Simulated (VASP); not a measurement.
# Ni (Fd-3m) in VASP: notebook

One crystal, Ni, is run at these levels: RPBE; tasks: single point.

Program: VASP 6.6.1. These are calculated values, not measurements. Logs are shortened: lines on timing, memory, paths and dates and some standing lists are left out, and cuts for length are marked.

## 1. The crystal as given

The structure is cubic, space group Fd-3m (No. 227). The conventional cell has a = 5.019 Å, b = 5.019 Å, c = 5.019 Å, α = 90.00°, β = 90.00°, γ = 90.00°. Ni (site symmetry -43m) is surrounded by 4 Ni at 2.17 Å.

This isn't the form of Ni at room conditions, which is fcc.

## 2. Single point, RPBE

File INCAR:

```
PREC     = Accurate       # precision mode
ENCUT    = 520            # plane-wave cutoff, eV
EDIFF    = 1E-7           # SCF threshold, eV
ISMEAR   = -1             # smearing method
SIGMA    = 0.1            # smearing width, eV
LREAL    = False          # projectors in reciprocal space
LASPH    = True           # aspherical terms in the spheres
NELM     = 100            # most SCF steps
ALGO     = Normal         # electronic algorithm
ISIF     = 2              # what is computed and relaxed
LWAVE    = False          # write WAVECAR
LCHARG   = True           # write CHGCAR
GGA      = RP             # functional
LELF     = True           # ELF
LVHAR    = True         
NBANDS   = 17             # bands
```

File KPOINTS:

```
regular mesh
0
Gamma
  12 12 12
```

File POSCAR:

```
Ni
1.0
    0.0000000000      2.5096383911      2.5096383911
    2.5096383911      0.0000000000      2.5096383911
    2.5096383911      2.5096383911      0.0000000000
Ni
2
Direct
    0.1250000000      0.1250000000      0.1250000000
    0.8750000000      0.8750000000      0.8750000000
```

Potentials or basis: VASP PAW PBE potentials, release 64 (Ni).

Command:

```bash
$ cat potpaw_PBE.64/Ni/POTCAR > POTCAR
$ mpirun -np 1 vasp_std > vasp.out
```

OUTCAR:

```text
PREC = Accurate
   ENCUT = 520
   EDIFF = 1E-7
   ISMEAR = -1
   LREAL = False
   LASPH = True
   NELM = 100
   ISIF = 2
   GGA = RP

 ion  position               nearest neighbor table
   1  0.125  0.125  0.125-   2 2.17   2 2.17   2 2.17   2 2.17
   2  0.875  0.875  0.875-   1 2.17   1 2.17   1 2.17   1 2.17

  LATTYP: Found a face centered cubic cell.
 ALAT       =     5.0192767822

  Lattice vectors:

 A1 = (   0.0000000000,   2.5096383911,   2.5096383911)
 A2 = (   2.5096383911,   0.0000000000,   2.5096383911)
 A3 = (   2.5096383911,   2.5096383911,   0.0000000000)

Analysis of symmetry for initial positions (statically):
=====================================================================
 Subroutine PRICEL returns:
 Original cell was already a primitive cell.

 Routine SETGRP: Setting up the symmetry group for a
 face centered cubic supercell.

 Subroutine GETGRP returns: Found 48 space group operations
 (whereof 12 operations were pure point group operations)
 out of a pool of 48 trial point group operations.

The static configuration has the point symmetry D_3d.
 The point group associated with its full space group is O_h .

Analysis of symmetry for dynamics (positions and initial velocities):
=====================================================================
 Subroutine PRICEL returns:
 Original cell was already a primitive cell.

 Routine SETGRP: Setting up the symmetry group for a
 face centered cubic supercell.

 Subroutine GETGRP returns: Found 48 space group operations
 (whereof 12 operations were pure point group operations)
 out of a pool of 48 trial point group operations.

The dynamic configuration has the point symmetry D_3d.
 The point group associated with its full space group is O_h .

 Subroutine INISYM returns: Found 48 space group operations
 (whereof 12 operations are pure point group operations),
 and found     1 'primitive' translations

----------------------------------------------------------------------------------------

                                     Primitive cell

  volume of cell :      31.6128

  direct lattice vectors                    reciprocal lattice vectors
     0.000000000  2.509638391  2.509638391    -0.199231890  0.199231890  0.199231890
     2.509638391  0.000000000  2.509638391     0.199231890 -0.199231890  0.199231890
     2.509638391  2.509638391  0.000000000     0.199231890  0.199231890 -0.199231890

  length of vectors
     3.549164649  3.549164649  3.549164649     0.345079756  0.345079756  0.345079756

  position of ions in fractional coordinates (direct lattice)
     0.125000000  0.125000000  0.125000000
     0.875000000  0.875000000  0.875000000

  ion indices of the primitive-cell ions
   primitive index   ion index
                 1           1
                 2           2

----------------------------------------------------------------------------------------

 KPOINTS: regular mesh

Automatic generation of k-mesh.
 Grid dimensions read from file:
 generate k-points for:   12   12   12

 Generating k-lattice:

  Cartesian coordinates                     Fractional coordinates (reciprocal lattice)
    -0.016602658  0.016602658  0.016602658     0.083333333  0.000000000  0.000000000
     0.016602658 -0.016602658  0.016602658     0.000000000  0.083333333  0.000000000
     0.016602658  0.016602658 -0.016602658     0.000000000  0.000000000  0.083333333

  Length of vectors
     0.028756646  0.028756646  0.028756646

  Shift w.r.t. Gamma in fractional coordinates (k-lattice)
     0.000000000  0.000000000  0.000000000

 Subroutine IBZKPT returns following result:
 ===========================================

 Found     72 irreducible k-points:

 Following reciprocal coordinates:
            Coordinates               Weight
  0.000000  0.000000  0.000000      1.000000
  0.083333  0.000000  0.000000      8.000000
  0.166667  0.000000  0.000000      8.000000
  0.250000  0.000000  0.000000      8.000000
  0.333333  0.000000  0.000000      8.000000
  0.416667  0.000000  0.000000      8.000000
[... 16 lines left out ...]
  0.500000  0.166667  0.000000     24.000000
 -0.416667  0.166667  0.000000     24.000000
 [... further k-points ...]
   k-points           NKPTS =     72   k-points in BZ     NKDIM =     72   number of bands    NBANDS=     17
   number of dos      NEDOS =    301   number of ions     NIONS =      2
   total plane-waves  NPLWV =  21952
   dimension x,y,z NGX =    28 NGY =   28 NGZ =   28
   dimension x,y,z NGXF=    56 NGYF=   56 NGZF=   56
   ions per type =               2
   NGX,Y,Z   is equivalent  to a cutoff of  13.12, 13.12, 13.12 a.u.
   NGXF,Y,Z  is equivalent  to a cutoff of  26.23, 26.23, 26.23 a.u.
 SYSTEM =  unknown system
   PREC   = accura    normal or accurate (medium, high low for compatibility)
   ISTART =      0    job   : 0-new  1-cont  2-samecut
   ICHARG =      2    charge: 1-file 2-atom 10-const
   ISPIN  =      1    spin polarized calculation?
   LNONCOLLINEAR =      F non collinear calculations
   LSORBIT =      F    spin-orbit coupling
   LASPH  =      T    aspherical Exc in radial PAW
   ENCUT  =  520.0 eV  38.22 Ry    6.18 a.u.   6.60  6.60  6.60*2*pi/ulx,y,z
   NELM   =    100;   NELMIN=  2; NELMDL= -5     # of ELM steps
   EDIFF  = 0.1E-06   stopping-criterion for ELM
   LREAL  =      F    real-space projection
   EDIFFG = 0.1E-05   stopping-criterion for IOM
   NSW    =      0    number of steps for IOM
   IBRION =     -1    ionic relax: 0-MD 1-quasi-New 2-CG
   NFREE  =      0    steps in history (QN), initial steepest desc. (CG)
   ISIF   =      2    stress and relaxation
   ISYM   =      2    0-nonsym 1-usesym 2-fastsym
   POTIM  = 0.5000    time-step for ionic-motion
   TEBEG  =    0.0;   TEEND  =   0.0 temperature during run
   PSTRESS=    0.0 pullay stress
   NELECT =      20.0000    total number of electrons
   NUPDOWN=      -1.0000    fix difference up-down
   EMIN   =  10.00;   EMAX   =-10.00  energy-range for DOS
   EFERMI =   0.00;   METHOD = LEGACY
   ISMEAR =    -1;   SIGMA  =   0.10  broadening in eV -4-tet -1-fermi 0-gaus
   EFERMI_NEDOS =   21; number of points for ismear=-14 and -15
   IALGO  =     38    algorithm
   IMIX   =      4    mixing-type and parameters
     AMIX     =   0.40;   BMIX     =  1.00
     AMIX_MAG =   1.60;   BMIX_MAG =  1.00
  volume/ion in A,a.u.               =      15.81       106.67
  Fermi-wavevector in a.u.,A,eV,Ry     =   1.405391  2.655803 26.873173  1.975122
  Thomas-Fermi vector in A             =   2.527856
   LORBIT       =      0    0 simple, 1 ext, 2 COOP (PROOUT), +10 PAW based schemes
   GGA     = RP    functional components
   LHFCALC =     F    Hartree Fock is set to
   AEXX    =    0.0000 exact exchange contribution
   IVDW    =     0    specifies the selected vdW correction
   LEPSILON=     F    determine dielectric tensor
   LRPA    =     F    only Hartree local field effects (RPA)
 non-spin polarized calculation
  energy-cutoff  :      520.00
  volume of cell :       31.61
 maximum number of plane-waves:       881
   NGX = 13   NGY = 13   NGZ = 13

 number of electron      19.9999987 magnetization

 Free energy of the ion-electron system (eV)
  ---------------------------------------------------
  ext. energy  EPLUGINS =         0.00000000
  ---------------------------------------------------
  free energy    TOTEN  =        -7.50293621 eV

  energy without entropy =       -7.29481537  energy(sigma->0) =       -7.39887579

 E-fermi :   5.1407     XC(G=0): -10.7616

 val. band max:        5.1405771973   @ k =  -0.3333   0.3333   0.0000
 cond. band min:       5.1435772277   @ k =   0.2500   0.1667   0.0833
 fundamental gap:      0.0030000304
 Fermi energy:         5.1407061086

 k-point     1 :       0.0000    0.0000    0.0000
  band No.  band energies     occupation
      1      -1.4632      2.00000
      2       2.4053      2.00000
      3       2.4053      2.00000
      4       2.4721      2.00000
      5       2.4721      2.00000
      6       2.4721      2.00000
[... 9 lines left out ...]
     16      17.9786      0.00000
     17      17.9786      0.00000

 k-point     2 :       0.0833    0.0000    0.0000
  band No.  band energies     occupation
      1      -1.3344      2.00000
      2       2.3189      2.00000
      3       2.3189      2.00000
      4       2.4776      2.00000
      5       2.5850      2.00000
      6       2.5850      2.00000
[... 9 lines left out ...]
     16      18.8644      0.00000
     17      18.8644      0.00000

 k-point     3 :       0.1667    0.0000    0.0000
  band No.  band energies     occupation
      1      -0.9551      2.00000
      2       2.2528      2.00000
      3       2.2528      2.00000
      4       2.4986      2.00000
      5       2.7130      2.00000
      6       2.7130      2.00000
[... 9 lines left out ...]
     16      19.7253      0.00000
     17      19.7253      0.00000

 k-point     4 :       0.2500    0.0000    0.0000
  band No.  band energies     occupation
      1      -0.3512      2.00000
      2       2.2413      2.00000
      3       2.2413      2.00000
      4       2.5435      2.00000
      5       2.7771      2.00000
      6       2.7771      2.00000
[... 9 lines left out ...]
     16      19.4076      0.00000
     17      19.4076      0.00000
[... 343 lines left out ...]
      1       1.0588      2.00000
      2       1.9921      2.00000
      3       2.5093      2.00000
      4       2.5145      2.00000
      5       2.7604      2.00000
      6       2.9621      2.00000
[... 9 lines left out ...]
     16      20.0231      0.00000
     17      21.1129      0.00000

 k-point    23 :       0.5000    0.1667    0.0000
  band No.  band energies     occupation
      1       1.6813      2.00000
      2       2.0166      2.00000
      3       2.4388      2.00000
      4       2.4599      2.00000
      5       2.8176      2.00000
      6       2.8869      2.00000
[... 9 lines left out ...]
     16      20.4541      0.00000
     17      20.9832      0.00000

 k-point    24 :      -0.4167    0.1667    0.0000
  band No.  band energies     occupation
      1       1.7497      2.00000
      2       2.1411      2.00000
      3       2.3197      2.00000
      4       2.4520      2.00000
      5       2.7821      2.00000
      6       2.9232      2.00000
[... 9 lines left out ...]
     16      19.9886      0.00000
     17      20.9129      0.00000

 [... further k-points ...]

------------------------ aborting loop because EDIFF is reached ----------------------------------------

  FORCE on cell =-STRESS in cart. coord.  units (eV):
  Direction    XX          YY          ZZ          XY          YZ          ZX
  --------------------------------------------------------------------------------------
  -------------------------------------------------------------------------------------
  Total        1.5935078      1.5935078      1.5935078      0.0000000      0.0000000      0.0000000
  in kB       80.7609332     80.7609332     80.7609332      0.0000000      0.0000000      0.0000000
  external PRESSURE =      80.7609332 kB  Pullay stress =       0.0000000 kB

 VOLUME and BASIS-vectors are now :
 -----------------------------------------------------------------------------
  energy-cutoff  :      520.00
  volume of cell :       31.61
      direct lattice vectors                 reciprocal lattice vectors
     0.000000000  2.509638391  2.509638391    -0.199231890  0.199231890  0.199231890
     2.509638391  0.000000000  2.509638391     0.199231890 -0.199231890  0.199231890
     2.509638391  2.509638391  0.000000000     0.199231890  0.199231890 -0.199231890

 POSITION                                       TOTAL-FORCE (eV/Angst)
 -----------------------------------------------------------------------------------
      0.62741      0.62741      0.62741         0.000000     -0.000000     -0.000000
      4.39187      4.39187      4.39187         0.000000      0.000000      0.000000
 -----------------------------------------------------------------------------------
    total drift:                                0.000000      0.000000     -0.000000

  FREE ENERGIE OF THE ION-ELECTRON SYSTEM (eV)
  ---------------------------------------------------
  free  energy   TOTEN  =        -7.5029362087 eV

  energy  without entropy=       -7.2948153728  energy(sigma->0) =       -7.39887579
```

It took 24 s on 1 thread of Intel Xeon Platinum 8488C (Sapphire Rapids), shared host; peak memory 0.17 GiB.

Results:

| Property | Result |
| --- | --- |
| Free energy | -7.5029 eV |
| Pressure | 8.1 GPa |
| Band gap on the k mesh | none (metal or under the smearing width) |

Caveat: the PAW data sets were made with another functional, which shifts forces and pressure a little; the run has no spin polarisation.

(Part 1 of 2 ends here.)
